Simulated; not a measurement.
Y2Si2F: competing structures

Level of theory: DFT PBE, scalar-relativistic, plane waves, PAW. All cells share a 420 eV cutoff and Γ-centred k meshes spaced at most about 0.3 Å⁻¹ (about 0.25 or finer for metals, 2π included). No spin polarisation.

The zero of energy is the elements' standard structures at the same level (F₂ as a molecule); no fitted shifts are applied.

Temperature and zero-point effects are left out. Larger cells and other orderings weren't all tried, so the list isn't exhaustive. A magnetic state wasn't ruled out in cells without spin, among them P6/mmm at 23.8 Å³/atom, P-3m1, P4/mmm, I4/mmm, P6/mmm at 29.2 Å³/atom.

Invented guesses were relaxed alike, and ends that match in structure were merged. ΔE counts from the first row. Coordination counts Si or Y atoms around F (for each partner element, those within 1.25 times its shortest distance or 1.15 times the sum of covalent radii, where it is the nearest in units of that sum or under 1.3; the shortest distance is added where it exceeds 1.18 times the sum of covalent radii). The ends were matched against large subsets of the Crystallography Open Database and the Materials Project, so a missing match doesn't prove that a structure is unreported.

| # | reached from | type and space group | atoms | Å³/atom | coordination | ΔE (meV/atom) | gap on mesh (eV) | in databases |
| --- | --- | --- | --- | --- | --- | --- | --- | --- |
| 1 | random cell | P6/mmm (No. 191) | 5 | 23.8 | F 2 | 0 | 0.00 | no match |
| 2 | EuMn2As2 type (P-3m1) | P-3m1 (No. 164) | 5 | 19.3 | F 6 | 145 | 0.00 | no match |
| 3 | CeMg2Si2 type (P4/mmm) | P4/mmm (No. 123) | 5 | 20.9 | F 8 from 3.1 Å | 438 | 0.00 | no match |
| 4 | CeSi2Ni2 type (I4/mmm) | I4/mmm (No. 139) | 5 | 20.4 | F 8 from 3.1 Å | 480 | 0.00 | no match |
| 5 | SrIn2P2 type (P6_3/mmc) | P6_3/mmc (No. 194) | 10 | 23.6 | F 6 from 3.4 Å | 981 | 0.00 | no match |
| 6 | random cell | P6/mmm (No. 191) | 5 | 29.2 | F 8 | 1841 | 0.00 | no match |

The lowest: Space group P6/mmm (No. 191), hexagonal, a = 4.155 Å, c = 7.962 Å. Y has 1 F at 2.20 Å and 6 Si at 2.99 Å; Si is surrounded by 3 Si at 2.40 Å and 6 Y at 2.99 Å; F has 2 Y at 2.20 Å. Its energy over the elements is −1.35 eV/atom. It lies below the elements, which doesn't yet make it stable against other compounds or structures. An observed structure of this formula, if there is one, may be missing.

```cif
data_structure
_symmetry_space_group_name_H-M 'P 1'
_symmetry_Int_Tables_number 1
_cell_length_a 4.1551
_cell_length_b 4.1551
_cell_length_c 7.9619
_cell_angle_alpha 90.000
_cell_angle_beta 90.000
_cell_angle_gamma 120.000
_cell_volume 119.05
loop_
_atom_site_label
_atom_site_type_symbol
_atom_site_fract_x
_atom_site_fract_y
_atom_site_fract_z
_atom_site_occupancy
Y1 Y 0.00000 0.00000 0.72342 1
Y2 Y 0.00000 0.00000 0.27658 1
Si1 Si 0.33333 0.66667 0.50000 1
Si2 Si 0.66667 0.33333 0.50000 1
F1 F 0.00000 0.00000 0.00000 1
```

The second: Space group P-3m1 (No. 164), trigonal, a = 3.711 Å, c = 8.083 Å. Y has 3 F at 2.65 Å and 4 Si at 2.91–3.00 Å; Si has 3 Si at 2.38 Å and 4 Y at 2.91–3.00 Å; F has 6 Y at 2.65 Å. Counting Si or Y atoms around F, the first has F 2 and the second has F 6. The first and the second both hold Si–Si nets. Cells relaxed within their symmetry can be saddle points.

```cif
data_structure
_symmetry_space_group_name_H-M 'P-3m1'
_symmetry_Int_Tables_number 164
_cell_length_a 3.7113
_cell_length_b 3.7113
_cell_length_c 8.0826
_cell_angle_alpha 90.000
_cell_angle_beta 90.000
_cell_angle_gamma 120.000
_cell_volume 96.41
loop_
_atom_site_label
_atom_site_type_symbol
_atom_site_symmetry_multiplicity
_atom_site_Wyckoff_symbol
_atom_site_fract_x
_atom_site_fract_y
_atom_site_fract_z
_atom_site_occupancy
Y1 Y 2 d 0.33333 0.66667 0.19231 1
Si1 Si 2 d 0.33333 0.66667 0.56349 1
F1 F 1 a 0.00000 0.00000 0.00000 1
```

Some types were kept out of the candidates beforehand, so the set may lack a known form.
